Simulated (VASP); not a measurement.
Write the native input for VASP 6.6.1 that does the following.

- Task: single point
- Functional: HSE06
- Potentials or basis: VASP PAW PBE potentials, release 64 (B, Sb, Al)
- Cutoff: 520 eV
- k mesh: 4 × 4 × 4
- Occupations: fermi-dirac, width 0.02 eV
- Spin: no spin polarisation
- Dipole correction: no
- Exchange at q = 0: truncated
- Grid for exact exchange (PRECFOCK): Normal
- Screening parameter: 0.2079 1/A
- Further INCAR settings: ALGO = Normal; EDIFF = 1e-06; NBANDS = 16

AlBSb2:

```
B Sb Al
1.0
     4.09182    0.00000    0.00000
     0.00000    4.00648    0.00000
     0.00000    0.00000    5.88007
B Sb Al
1 2 1
Direct
  0.00000 0.00000 0.99967
  0.00000 0.50000 0.21625
  0.50000 0.00000 0.78600
  0.50000 0.50000 0.49808
```

The cell was built by a generator and needn't be a form met in nature.

The cell isn't the ideal one: uniaxial_x strain +2.1%.

The input as run:

POSCAR

```
AlBSb2
1.0
    4.0918206742      0.0000000000      0.0000000000
    0.0000000000      4.0064825949      0.0000000000
    0.0000000000      0.0000000000      5.8800653373
B Sb Al
1 2 1
Direct
    0.0000000000      0.0000000000     -0.0003260346
    0.0000000000      0.5000000000      0.2162509977
    0.5000000000      0.0000000000      0.7859980949
    0.5000000000      0.5000000000      0.4980769420
```

INCAR.step1

```
PREC = Accurate
ENCUT = 520
EDIFF = 1E-5
ISMEAR = -1
SIGMA = 0.02
LREAL = False
LASPH = True
NELM = 100
ALGO = Normal
ISIF = 2
LWAVE = True
LCHARG = False
NBANDS = 16
GGA = PE
```

INCAR.step2

```
PREC = Accurate
ENCUT = 520
EDIFF = 1E-6
ISMEAR = -1
SIGMA = 0.02
LREAL = False
LASPH = True
NELM = 100
ALGO = Normal
ISIF = 2
LWAVE = False
LCHARG = False
GGA = PE
LHFCALC = True
HFSCREEN = 0.2079
PRECFOCK = Normal
NBANDS = 16
ISTART = 1
```

KPOINTS

```
Automatic mesh
0
Gamma
  4 4 4
```

Potentials or basis: VASP PAW PBE potentials, release 64 (B, Sb, Al).

Launch:

```console
$ cat potpaw_PBE.64/B/POTCAR potpaw_PBE.64/Sb/POTCAR potpaw_PBE.64/Al/POTCAR > POTCAR
$ cp INCAR.step1 INCAR
$ mpirun -np 1 vasp_std > vasp.out
$ cp INCAR.step2 INCAR
$ mpirun -np 1 vasp_std > vasp.out
```

Results of the run:

* Pressure: -2.6 GPa
* Largest force: 0.099 eV/Å
* Band gap on the k mesh: 0.45 eV, direct

Caveat: the PAW data sets were made with another functional, which shifts forces and pressure a little; spin-orbit coupling is left out, which moves the levels of the heavy elements.

It took 32 min on 1 thread of AMD EPYC 9R45 96-Core Processor (Zen 5) (shared host), peak memory 0.33 GiB.
